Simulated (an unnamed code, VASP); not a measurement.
# C (start site: C_i (10-fold void)) in two plane-wave programs

One calculation is typed for both programs; each brings its own data sets. How far apart do they land? The cell is taken from a series of runs on this material, whose earlier steps may have relaxed, scaled, displaced or heated it; both programs get it as it stands.

Main program and level: unnamed code; plane waves, with VASP 6.6.1 beside it; PBEsol.

## Step 1: Set-up

The cell holds 129 atoms: 129 C. Its edges and angles: a = 10.052 Å, b = 10.052 Å, c = 10.052 Å, α = 60.0°, β = 60.0°, γ = 60.0°. It derives from C (C (Fd-3m)). Nearest the centre at fractional (0.188, 0.688, 0.688): C129 at 1.12 Å, C31 at 1.49 Å, C55 at 1.50 Å, C61 at 1.60 Å, C63 at 1.60 Å, C32 at 1.81 Å, C54 at 1.81 Å, C62 at 1.83 Å.

## Step 2: VASP: single point, PBEsol, pair 1

A single point takes one fixed geometry, so differences don't come from the geometry; what else differs is listed under the comparison.

Lines of VASP's logs that name or quote its potential files are left out.

Input file INCAR:

```
SYSTEM = C
PREC = Accurate
ENCUT = 520
EDIFF = 1E-06
NELM = 120
ISMEAR = -1
SIGMA = 0.01
LREAL = Auto
ALGO = Normal
GGA = PS
NBANDS = 352
LORBIT = 11
LWAVE = .FALSE.
LCHARG = .FALSE.
ISIF = 2
ISYM = 0
LASPH = .TRUE.
GGA_COMPAT = .FALSE.
EFERMI = MIDGAP
KPAR = 4
```

Input file POSCAR:

```
C
1.0
    0.0000000000      7.1076060000      7.1076060000
    7.1076060000      0.0000000000      7.1076060000
    7.1076060000      7.1076060000      0.0000000000
C
129
Direct
    0.0007134537      0.9988806641      0.9995677024
    0.0628425523      0.0598210072      0.0636493758
[... 2 atom lines left out ...]
    0.0016708994      0.0056878893      0.4943229874
    0.0644951477      0.0656123238      0.5599161680
    0.0017995925      0.0042613012      0.7476409259
[... 9 atom lines left out ...]
    0.9909739052      0.4826421983      0.0211770204
    0.0637964410      0.5610834016      0.0599895743
[... 3 atom lines left out ...]
    0.0613722858      0.5637734683      0.5656627324
    0.9829100680      0.4920383982      0.7553446868
    0.0180340545      0.5184082491      0.8576628659
    0.0015525263      0.7498408786      0.9967418515
[... 3 atom lines left out ...]
    0.0006139478      0.7521810463      0.4993835381
    0.0666713296      0.8241686746      0.5496873590
    0.0073939869      0.7718670482      0.7306773229
    0.0671690286      0.8205073672      0.8086181360
[... 2 atom lines left out ...]
    0.2518806801      0.0019000248      0.2477140458
[... 1 atom line left out ...]
    0.2520156541      0.0027083513      0.4978432639
[... 1 atom line left out ...]
    0.2513379255      0.0026776303      0.7489399983
[... 1 atom line left out ...]
    0.2497101177      0.2511216718      0.0006080472
[... 4 atom lines left out ...]
    0.3124645053      0.3144882037      0.5628745387
    0.2484924073      0.2536440251      0.7497497235
    0.3116325274      0.3171665162      0.8120651300
    0.2523091042      0.5003771125      0.9980390154
[... 3 atom lines left out ...]
    0.2502391992      0.5014098643      0.5020651977
    0.3214957639      0.5667212342      0.5540644818
    0.2725341519      0.5072307763      0.7391522599
    0.3241694379      0.5663635165      0.8100249750
    0.2513218700      0.7509092370      0.9989283632
[... 1 atom line left out ...]
    0.2511365807      0.7510884522      0.2491636698
    0.3161136276      0.8151674967      0.3082406664
    0.2549283640      0.7551618536      0.4931454521
    0.3161298737      0.8158846511      0.5592731665
    0.2554992980      0.7545647876      0.7470747661
    0.3153905548      0.8157646088      0.8111217101
[... 14 atom lines left out ...]
    0.5005153956      0.2516085359      0.7495537642
[... 5 atom lines left out ...]
    0.5045998475      0.5016451830      0.4961734590
    0.5658915027      0.5642405162      0.5604083644
    0.5058811374      0.5013992753      0.7484566034
[... 3 atom lines left out ...]
    0.5029706030      0.7510151830      0.2473522489
[... 1 atom line left out ...]
    0.5029457132      0.7517744665      0.4976779612
[... 1 atom line left out ...]
    0.5021057710      0.7516469177      0.7487870242
[... 7 atom lines left out ...]
    0.7519114426      0.0001566048      0.7485570956
[... 17 atom lines left out ...]
    0.7539429724      0.7479839589      0.9985396787
    0.8146892527      0.8121866371      0.0607172387
[... 4 atom lines left out ...]
    0.7511447784      0.7496329973      0.7487641469
    0.8174190216      0.8111729500      0.8095744813
    0.1089836225      0.6085764784      0.7663595529
```

Input file KPOINTS:

```
Points of the shifted mesh
8
Reciprocal
 0.2500000000  0.2500000000  0.2500000000 1
 0.2500000000  0.2500000000  0.7500000000 1
 0.2500000000  0.7500000000  0.2500000000 1
 0.2500000000  0.7500000000  0.7500000000 1
 0.7500000000  0.2500000000  0.2500000000 1
 0.7500000000  0.2500000000  0.7500000000 1
 0.7500000000  0.7500000000  0.2500000000 1
 0.7500000000  0.7500000000  0.7500000000 1
```

Potentials, in the order of the species: C (PBE family, release 64).

On the command line:

```
$ mpirun -np 16 vasp_std
```

Numbers of over 12 decimals in the logs are rounded to 6 here.

Output:

```text
[banner, memory and clock lines left out]
running   16 mpi-ranks, on    1 nodes
[...]
|                                                                             |
|           W    W    AA    RRRRR   N    N  II  N    N   GGGG   !!!           |
|           W    W   A  A   R    R  NN   N  II  NN   N  G    G  !!!           |
|           W    W  A    A  R    R  N N  N  II  N N  N  G       !!!           |
|           W WW W  AAAAAA  RRRRR   N  N N  II  N  N N  G  GGG   !            |
|           WW  WW  A    A  R   R   N   NN  II  N   NN  G    G                |
|           W    W  A    A  R    R  N    N  II  N    N   GGGG   !!!           |
|                                                                             |
|     For optimal performance we recommend to set                             |
|       NCORE = 2 up to number-of-cores-per-socket                            |
|     NCORE specifies how many cores store one orbital (NPAR=cpu/NCORE).      |
|     This setting can greatly improve the performance of VASP for DFT.       |
[...]
|                                                                             |
|     You enforced a specific xc type in the INCAR file but a different       |
|     [... a line on the potential file left out ...]
|     I HOPE YOU KNOW WHAT YOU ARE DOING!                                     |
|                                                                             |

 LDA part: xc-table for (Slater+PW92), standard interpolation
 POSCAR, INCAR and KPOINTS ok, starting setup
[...]
entering main loop
       N       E                     dE             d eps       ncg     rms          rms(c)
DAV:   1     0.157267857988E+04    0.15727E+04   -0.27560E+05  5632   0.145E+03
DAV:   2    -0.113116403417E+04   -0.27038E+04   -0.25714E+04  6824   0.286E+02
DAV:   3    -0.127339042790E+04   -0.14223E+03   -0.14077E+03  7040   0.616E+01
DAV:   4    -0.127619869907E+04   -0.28083E+01   -0.27964E+01  7176   0.856E+00
[...]
DAV:  14    -0.122960212961E+04    0.76792E-04   -0.86233E-04  6736   0.253E-02    0.215E-02
DAV:  15    -0.122960213256E+04   -0.29437E-05   -0.20659E-05  6880   0.763E-03    0.102E-02
DAV:  16    -0.122960213203E+04    0.52539E-06   -0.60150E-06  6168   0.419E-03
   1 F= -.12296021E+04 E0= -.12296021E+04  d E =-.867083E-05
```

From OUTCAR (step 2):

```text
  FREE ENERGIE OF THE ION-ELECTRON SYSTEM (eV)
  ---------------------------------------------------
  free  energy   TOTEN  =     -1229.6021320319 eV

  energy  without entropy=    -1229.6021233611  energy(sigma->0) =    -1229.60212770
```

The run ends at a pressure of 7.68 GPa, with forces up to 1.3 eV/Å.

## Step 3: unnamed code: single point, PBEsol, pair 1

The unnamed code runs on its default PAW (the set named soft_2) files.

The same cell, functional, mesh and smearing now go to the unnamed code.

Input file input.yaml:

```yaml
crystal:
  checkpoint: "../qp1_M1.relax.run"
  host: checkpoint
basis:
  ecutwfc: 420
  xc_grid: 2
hamiltonian:
  xc: pbesol
kpoints:
  mp_grid: { grid: [2, 2, 2], shift: [0.5, 0.5, 0.5] }
scf:
  occupations: { method: fermi_dirac, width: 0.01 }
  max_iter: 80
output:
  forces: true
  eigenvalues: true
  charged_corrections: { defect_position: [0.1875, 0.6875, 0.6875] }
checkpoint:
  read: "../qp1_M1.relax.run"
  write: "../qp1_M1.point_neutral.run"
  compress: false
  write_wavefunctions: false
  write_every: 100000
```

On the command line:

```
$ dft run input.yaml --threads 8 --pin off --max-ram 22609MiB --backend cpu --events-out ev --progress --plain --runs-dir out
```

Output:

```text
Warning: checkpoint.read: spin treatment differs: saved collinear, current unpolarized; the saved charge density seeds this run and the saved magnetisation is not carried: this deck is unpolarised; the saved density holds an absolute magnetisation of 1.1e0 μB; saved orbitals and DFT+U occupations are not carried; the saved PAW projector densities are carried summed over spin
checkpoint.read: the saved state was converged at a total charge of 1 e, and this run's is 0 e: a saved density that it takes is scaled to its electron count
crystal.checkpoint: the structure is that of <dir>, a `relax` run, at its step 13: its result, under pbesol at a charge of 1 e; 129 atoms read, 0 with a starting moment; this deck's charge is 0 e; crystal.structure_sha256 for this input is
Engine: dft, aarch64-unknown-linux-gnu
Pseudopotentials: kind: paw
Pseudopotential: C, paw, valence charge 4, recommended cutoff 420 eV (normal), C.paw
Functional definition: PBEsol
  exchange = pbesol_x
  correlation = pbesol_c
Crystal: 129 atoms, lattice volume = 718.125 Å³
Basis set: ecut = 420 eV, 14163 PW (Γ), exchange–correlation on 144×144×144 points (8 copies of the dense FFT grid, shifted against one another)
Bands: 387, of which v1, the nominal top of the filled ones, is band 258 counted from 1 (257 counted from 0)
Symmetry: 1 space group operations
Space group: P1 (ITA 1), of the structure as read, at distance tolerance 9.0e-5 Å
k-points: 4 of 8 (time reversal used)
Non-local potential: C, projectors of the file, l = 0: 2, l = 1: 2, l = 2: 1
PAW form: soft (Blöchl's): semilocal exchange-correlation on the pseudo side does not see the compensation charge
PAW frozen core: C, regenerated for the run's functional, and the local potential with it (the file was generated under x = pbe(κ = 0.804, μ = 0.219515), c = pbe(β = 0.066725))
PAW one-centre angular grid: C, 110 points (default); XC on 64 Gauss nodes
Initial density: read from a saved state, or passed on in memory by an earlier SCF of this step, an earlier step, the calling program or the single point that the run made first
Initial wavefunctions: pseudopotential atomic-orbital guess
Functional: x = pbesol(κ = 0.804, μ = 0.123457), c = pbesol(β = 0.046)
iter 1 solved again at ethr=4.39e-4 eV; its pass at ethr=3.10e-3 eV (dr2=2.27e0 eV) is discarded
SCF iter   1: F=—  HF=-31808.750022 eV  |F-HF|=—  |Δ(HF+E_count)|=         —  Δρ=1.07e-2  dr2=2.27e0  ethr=4.39e-4  ⟨swp⟩=6.8  Hψ=8948  notcnv=0
preconditioner: auto → Resta (q_TF=auto, 2.582 Å⁻¹)  ε∞=4.4  [insulator: Δε(μ)=0.251 eV  Ē_g=17.053 eV  σ=0.010 eV  W_gap=1.00  n_scr=180 (ndim 8)  ℏωp=31.5 eV  f_vac=0.000  D(μ)=0.00/eV (n_scr^D=0)  ε∞_Penn≈4.4]
SCF iter   2: F=—  HF=-31808.362583 eV  |F-HF|=—  |Δ(HF+E_count)|=   3.87e-1  Δρ=5.47e-3  dr2=6.87e-1  ethr=4.39e-4  ⟨swp⟩=3.0  Hψ=2170  notcnv=0  defer=57
SCF iter   3: F=—  HF=-31808.179296 eV  |F-HF|=—  |Δ(HF+E_count)|=   1.83e-1  Δρ=1.20e-3  dr2=1.56e-2  ethr=1.33e-4  ⟨swp⟩=3.0  Hψ=1843  notcnv=0  defer=485
SCF iter   4: F=—  HF=-31808.175665 eV  |F-HF|=—  |Δ(HF+E_count)|=   3.63e-3  Δρ=9.33e-4  dr2=5.54e-3  ethr=3.03e-6  ⟨swp⟩=3.0  Hψ=1956  notcnv=0  defer=129
automatic band count: iteration 4 solves 299 bands in place of 387: the levels show a gap, and the empty bands left out lie too high to hold charge; the band table lists the bands solved (type scf.n_extra_bands for more)
SCF iter   5: F=—  HF=-31808.175288 eV  |F-HF|=—  |Δ(HF+E_count)|=   3.77e-4  Δρ=2.41e-4  dr2=3.93e-4  ethr=1.07e-6  ⟨swp⟩=2.0  Hψ=1071  notcnv=0  defer=129
SCF iter   6: F=—  HF=-31808.175238 eV  |F-HF|=—  |Δ(HF+E_count)|=   5.02e-5  Δρ=3.92e-5  dr2=1.28e-5  ethr=7.62e-8  ⟨swp⟩=2.0  Hψ=1128  notcnv=0  defer=129
SCF iter   7: F=—  HF=-31808.174465 eV  |F-HF|=—  |Δ(HF+E_count)|=   7.73e-4  Δρ=9.44e-6  dr2=9.05e-7  ethr=2.47e-9  ⟨swp⟩=2.0  Hψ=1629  notcnv=0  defer=129
SCF iter   8: F=-31808.174465 eV  HF=-31808.174465 eV  |F-HF|=6.65e-8  |Δ(HF+E_count)|=   7.05e-8  Δρ=2.75e-6  dr2=8.20e-8  ethr=1.94e-11  ⟨swp⟩=11.2  Hψ=5006  notcnv=0
SCF 1 converged in 8 iterations: F = -31808.174465 eV  dr2 = 8.20e-8
  greatest PAW one-centre occupation: 0.712 electrons in one spin orbital (limit 2), on the C atom at site 128 (counted from 0), in its partial waves of l = 0
SCF converged after 8 iterations
Free energy (F): -31808.174465 eV
Harris-Foulkes:  -31808.174465 eV  (|F-HF|=6.65e-8)
Internal energy: -31808.174457 eV  (E = F + TS)
E sigma→0 (E₀):  -31808.174461 eV
Entropy (-TS):   -0.000008 eV (-0.000 meV/atom)
Fermi energy:    15.752728 eV
--- Per-component energies (eV) ---
  E_band       = 2328.229402
  E_kinetic    = 11960.196642
  E_local      = -7827.688006  (includes V_loc(G=0)·N_el)
  E_nonlocal   = 3464.161149
  E_hartree    = 1707.442901
  E_xc         = -6262.158287
  E_vxc        = -7798.859879  (∫ρ·V_xc dr)
  E_paw        = -12305.790032  (= ΣΔE_a)
  E_vpaw       = -884.467815  (= ΣTr[D̂ρ^β])
[...]
k-point 1: bands = [... 254 lower, 12.4502, 12.9666, 13.1037, 15.6545, 16.0983, 17.8127, 17.8323, 18.6343, ... 37 higher]
  k-point 2: bands = [... 254 lower, 12.5503, 13.0018, 13.0401, 15.6438, 15.8522, 18.0006, 18.1704, 18.7492, ... 37 higher]
  k-point 3: bands = [... 254 lower, 12.5642, 12.9941, 13.0551, 15.4097, 16.1117, 18.0146, 18.1573, 18.7487, ... 37 higher]
```

It took 50 s on 8 threads of Arm Neoverse V2, shared host; peak memory 5.2 GiB.

The column dr2 measures how far the density is from self-consistency, as an energy; F and HF (Harris–Foulkes) agree once it is small.

## Step 4: Differences

Known differences besides the potentials themselves: the cutoff is 420 eV in the unnamed code and 520 eV in VASP (PREC = Accurate, projectors in real space); the unnamed code makes its cores anew for this functional, VASP keeps those of its PBE data sets. Total energies have different zeros and are not compared.

Compared:

| quantity | unnamed code | VASP | difference |
| --- | --- | --- | --- |
| gap on the k mesh (eV) | 0.198 | 0.196 | +0.001 |

Forces on 9 of the 129 atoms, those with the largest forces and the largest differences (eV/Å; atoms numbered as in POSCAR):

| atom | unnamed code x, y, z | VASP x, y, z |
| --- | --- | --- |
| C17 | -0.876, 0.711, -0.478 | -0.837, 0.739, -0.466 |
| C23 | 0.937, -0.443, -0.672 | 0.894, -0.467, -0.657 |
| C24 | -0.146, -0.179, 0.217 | -0.139, -0.176, 0.163 |
| C31 | -0.747, -0.553, 0.633 | -0.708, -0.576, 0.630 |
| C32 | -0.193, -0.508, -0.276 | -0.192, -0.491, -0.276 |
| C55 | 0.945, 0.725, 0.557 | 0.905, 0.751, 0.553 |
| C56 | -0.690, 0.059, -0.010 | -0.675, 0.067, -0.007 |
| C120 | -0.637, -0.117, -0.007 | -0.616, -0.127, -0.003 |
| C129 | -0.032, 0.055, -0.292 | -0.033, 0.058, -0.232 |

The forces differ by 8.5 meV/Å r.m.s., which is 5.1 % of the r.m.s. force of 0.166 eV/Å (both taken over all components). A gap on the mesh is an upper bound, since the band edges may lie between its points.

## Step 5: VASP: single point, PBEsol, pair 2

A single point takes one fixed geometry, so differences don't come from the geometry; what else differs is listed under the comparison.

INCAR: that of step 2 with these lines changed.

```diff
@@ -18,3 +18,2 @@
 GGA_COMPAT = .FALSE.
-EFERMI = MIDGAP
 KPAR = 4
```

Input file POSCAR:

```
C
1.0
    0.0000000000      7.1076060000      7.1076060000
    7.1076060000      0.0000000000      7.1076060000
    7.1076060000      7.1076060000      0.0000000000
C
129
Direct
    0.0003302699      0.0004930322      0.9982620806
    0.0625791947      0.0634578232      0.0605770521
[... 2 atom lines left out ...]
    0.9983191592      0.0026186022      0.4970737619
    0.0605485765      0.0658100213      0.5593031793
    0.9960331378      0.0050528155      0.7472455351
[... 2 atom lines left out ...]
    0.0626166782      0.3136782348      0.0607247759
[... 6 atom lines left out ...]
    0.0007704629      0.5006817508      0.9970509034
    0.0648126577      0.5630758086      0.0589382939
[... 3 atom lines left out ...]
    0.0605712513      0.5643902230      0.5593258540
    0.9967770376      0.5012160536      0.7470181498
    0.0516275947      0.5673115520      0.8094595380
    0.0009127938      0.7515312656      0.9967168320
    0.0626379077      0.8131047548      0.0606335701
[... 2 atom lines left out ...]
    0.9983247222      0.7517954547      0.4970793250
    0.0597340368      0.8159391878      0.5584886396
    0.9935309210      0.7550063238      0.7465801749
    0.0513233112      0.8226279332      0.8089919914
[... 2 atom lines left out ...]
    0.2493523960      0.0023044052      0.2468723806
[... 1 atom line left out ...]
    0.2484909324      0.0050528155      0.4947877405
[... 1 atom line left out ...]
    0.2494478201      0.0007607271      0.7482024228
[... 1 atom line left out ...]
    0.2497707638      0.2517266988      0.9990853717
[... 5 atom lines left out ...]
    0.2494370302      0.2516413099      0.7481916329
    0.3119566840      0.3157732837      0.8107112868
    0.2554429319      0.4873868010      0.0183065186
[... 3 atom lines left out ...]
    0.2482635470      0.5012160536      0.4955316403
    0.3107049352      0.5673115520      0.5503821974
    0.2377863050      0.5059488748      0.7365409076
    0.3578383675      0.5175748551      0.8565929702
    0.2496673399      0.7494584142      0.9988154414
[... 1 atom line left out ...]
    0.2493134119      0.7515078453      0.2468400241
    0.3115833199      0.8156804969      0.3072234733
    0.2478255722      0.7550063238      0.4922855237
    0.3102373887      0.8226279332      0.5500779140
    0.2365984502      0.7718218253      0.7353530530
    0.3117039776      0.8119053183      0.8104585802
[... 14 atom lines left out ...]
    0.5003307690      0.2517266988      0.7485253665
[... 5 atom lines left out ...]
    0.4982963007      0.5006817508      0.4995250656
    0.5601836912      0.5630758086      0.5635672604
    0.5195519158      0.4873868010      0.7541975347
[... 3 atom lines left out ...]
    0.4995181417      0.7510570649      0.2484135836
[... 1 atom line left out ...]
    0.4979622292      0.7515312656      0.4996673964
[... 1 atom line left out ...]
    0.5000608387      0.7494584142      0.7484219427
[... 7 atom lines left out ...]
    0.7481177779      0.0023044052      0.7481069988
[... 17 atom lines left out ...]
    0.7496589808      0.7510570649      0.9982727444
[... 5 atom lines left out ...]
    0.7480854214      0.7515078453      0.7480680147
    0.8084688706      0.8156804969      0.8103379226
    0.2668106662      0.6100100710      0.7655652689
```

KPOINTS is that of step 2.

On the command line:

```
$ mpirun -np 16 vasp_std
```

Output:

```text
[banner, memory and clock lines left out]
running   16 mpi-ranks, on    1 nodes
[...]
[... a notice as in an earlier step ...]

 [... a notice as in an earlier step ...]

 LDA part: xc-table for (Slater+PW92), standard interpolation
 POSCAR, INCAR and KPOINTS ok, starting setup
[...]
entering main loop
       N       E                     dE             d eps       ncg     rms          rms(c)
DAV:   1     0.157346831288E+04    0.15735E+04   -0.27560E+05  5632   0.145E+03
DAV:   2    -0.113171879620E+04   -0.27052E+04   -0.25750E+04  6840   0.286E+02
DAV:   3    -0.127305570854E+04   -0.14134E+03   -0.13987E+03  7040   0.614E+01
DAV:   4    -0.127580601836E+04   -0.27503E+01   -0.27383E+01  7152   0.852E+00
[...]
DAV:  14    -0.122933200236E+04   -0.14101E-04   -0.22148E-05  6896   0.828E-03    0.105E-02
DAV:  15    -0.122933200044E+04    0.19247E-05   -0.51781E-06  6664   0.452E-03    0.344E-03
DAV:  16    -0.122933200070E+04   -0.26498E-06   -0.12096E-06  4368   0.185E-03
   1 F= -.12293320E+04 E0= -.12293320E+04  d E =-.455652E-05
```

OUTCAR, selected parts (step 5):

```text
  FREE ENERGIE OF THE ION-ELECTRON SYSTEM (eV)
  ---------------------------------------------------
  free  energy   TOTEN  =     -1229.3320007040 eV

  energy  without entropy=    -1229.3319961475  energy(sigma->0) =    -1229.33199843
```

The run ends at a pressure of 7.67 GPa, with forces up to 1.6 eV/Å.

(Part 1 of 2 ends here.)

[Lines on the potential files, build, host, timing and source positions are cut from VASP's logs without a mark.]

[Logs are printed without paths, hosts, clocks, repeated set-up lines and the standing remarks that a program may print on its own settings, such as how far it seeks lower states.]

[Hosts, paths, dates, database ids (printed as entryN), source tags and the programs' standing remarks are cut or masked in the printed files.]

[VASP runs that did not converge can be left out without a line of their own.]
